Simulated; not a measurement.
The cell of Zr2F3 is invented: random cell by space group and Wyckoff sites (R-3m, No. 166). The dimensions are guesses.

```
Zr F
1.0
     2.31523    1.33670    3.73695
    -2.31523    1.33670    3.73695
     0.00000   -2.67340    3.73695
Zr F
2 3
Cartesian
  0.0000 0.0000 7.3971
  0.0000 0.0000 3.8137
  0.0000 -1.3367 1.8685
  1.1576 0.6683 1.8685
  -1.1576 0.6683 1.8685
```

Theory: DFT PBE, scalar-relativistic, plane waves, PAW. Cutoff 420 eV, Gaussian smearing, Γ-centred meshes. Cell and atoms relax first on a coarse mesh and then on a finer one. In between, the cell is made exact in the group found at 0.06 Å. In metals the finer mesh still leaves noise of several meV/atom or more. The steps can't lower the symmetry of their start. No spin polarisation.

A guess keeps its type if space group and coordination stay and the shape of the cell changes little (axis ratios within about 15 %, angles within 6°); the volume may change.

Q: Will the relaxed cell still be of the starting type?

A: It doesn't keep its type. The symmetry stays R-3m (No. 166). The volume per atom grows by 25.9 %, from 13.9 to 17.5 Å³. The shortest distance goes from 2.32 Å (F–F) to 2.13 Å (Zr–F). The ratio c/a of the conventional cell changes by a factor of 0.35. Counting neighbours within 15 % of an atom's shortest distance, the start has F 6, Zr 6 and the end F 2, Zr 3. In detail, at the end around Zr lie 3 F at 2.13 Å, 1 Zr at 2.84 Å and 1 Zr at 3.20 Å; F is surrounded by 2 Zr at 2.13 Å.

```cif
data_structure
_symmetry_space_group_name_H-M 'R-3m:H'
_symmetry_Int_Tables_number 166
_cell_length_a 7.0792
_cell_length_b 7.0792
_cell_length_c 6.0395
_cell_angle_alpha 90.000
_cell_angle_beta 90.000
_cell_angle_gamma 120.000
_cell_volume 262.12
loop_
_atom_site_label
_atom_site_type_symbol
_atom_site_symmetry_multiplicity
_atom_site_Wyckoff_symbol
_atom_site_fract_x
_atom_site_fract_y
_atom_site_fract_z
_atom_site_occupancy
Zr1 Zr 6 c 0.00000 0.00000 0.73518 1
F1 F 9 d 0.83333 0.66667 0.16667 1
```

Energies over the elements count from the elements' standard structures at the same level (F₂ as a molecule), with no fitted energy shifts.

Q: At what energy does it end?

A: −2.02 eV/atom.

The last run used a 12×12×12 mesh for its 5-atom cell and Gaussian smearing of 0.10 eV. An odd number of electrons in the primitive cell allows no gap without spin; a larger cell or a magnetic state could open one. The cell is a metal run without spin, though a test with spin on the coarse mesh kept 1.0 μB a cell, so a magnetic state probably lies lower. Symmetry constrained the relaxation, so the result can be a saddle point. Another cell of Zr2F3 relaxed alike, in P-3m1, lies 227 meV/atom lower, so this cell isn't the stable form at this level.

Wall-clock times with 5 atoms in the input, where recorded: PBE single point (2 runs), 9.2 to 48 s each; PBE cell relaxation (3 runs), 3.4 to 5.4 min each. They ran on one thread of Intel Xeon at 2.5 GHz (Skylake/Cascade Lake). Launch command: `dft run input.yaml --threads 1 --pin off --max-ram 2560MiB --backend cpu --events-out ev --progress --plain --runs-dir out`. Each time covers all that its run computed. The hosts were shared, and the program was a development build.
